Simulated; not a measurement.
The calculation used DFT PBE, scalar-relativistic, plane waves, PAW. Settings: cutoff 420 eV, Γ-centred meshes spaced at most about 0.3 Å⁻¹, and about 0.25 Å⁻¹ or finer for metals (2π included), Gaussian smearing. No spin polarisation.

All energies are static (0 K, no zero-point motion).

Compare these two cells of SrAl3O2, each relaxed at this level.

A.

```
Sr Al O
1.0
     5.21341    0.00000    0.00000
    -2.60671    4.51495    0.00000
     0.00000    0.00000    5.03858
Sr Al O
1 3 2
Direct
  0.00000 0.00000 0.09491
  0.50000 0.00000 0.54478
  0.00000 0.50000 0.54478
  0.50000 0.50000 0.54478
  0.33333 0.66667 0.77832
  0.66667 0.33333 0.77832
```

B.

```
Sr Al O
1.0
     3.07090    0.00000    0.00000
    -1.53545    2.65948    0.00000
     0.00000    0.00000   10.27015
Sr Al O
1 3 2
Direct
  0.00000 0.00000 0.00000
  0.66667 0.33333 0.29503
  0.33333 0.66667 0.70497
  0.00000 0.00000 0.50000
  0.66667 0.33333 0.80277
  0.33333 0.66667 0.19723
```

Question: Which form is favoured at zero pressure, and by what margin per atom?

Answer: B is lower, by 56 meV/atom. A has space group P6mm (No. 183), 19.8 Å³/atom and no gap on its mesh; B has space group P-3m1 (No. 164), 14.0 Å³/atom and no gap. Counting O atoms around Al and Sr (those within 1.25 times the shortest such distance or 1.15 times the sum of covalent radii; the shortest distance is added where it is long for a bond; a slash parts the counts of unlike sites), A has Sr 6 from 3.4 Å, Al 2 and B has Sr 6, Al 3/6 from 3.6 Å. The denser one is the lower, and pressure would at first widen the difference. In A, around Sr lie 6 O at 3.41 Å, 6 Al at 3.45 Å and 6 Al at 3.81 Å; around Al lie 2 O at 1.91 Å, 4 Al at 2.61 Å, 2 Sr at 3.45 Å and 2 Sr at 3.81 Å; around O lie 3 Al at 1.91 Å, 3 O at 3.01 Å and 3 Sr at 3.41 Å. In B, around Sr lie 6 O at 2.69 Å and 6 Sr at 3.07 Å; around Al on a site of symmetry 3m lie 3 O at 2.04 Å and 3 Al at 2.75 Å; around O lie 3 Al at 2.04 Å and 3 Sr at 2.69 Å; 1 more site not described. Both come from invented guesses.

In P6mm, P-3m1 an odd number of electrons in the primitive cell allows no gap without spin; a larger cell or a magnetic state could open one. A magnetic state wasn't ruled out in cells without spin, among them P6mm, P-3m1. Cells relaxed within their symmetry can be saddle points.
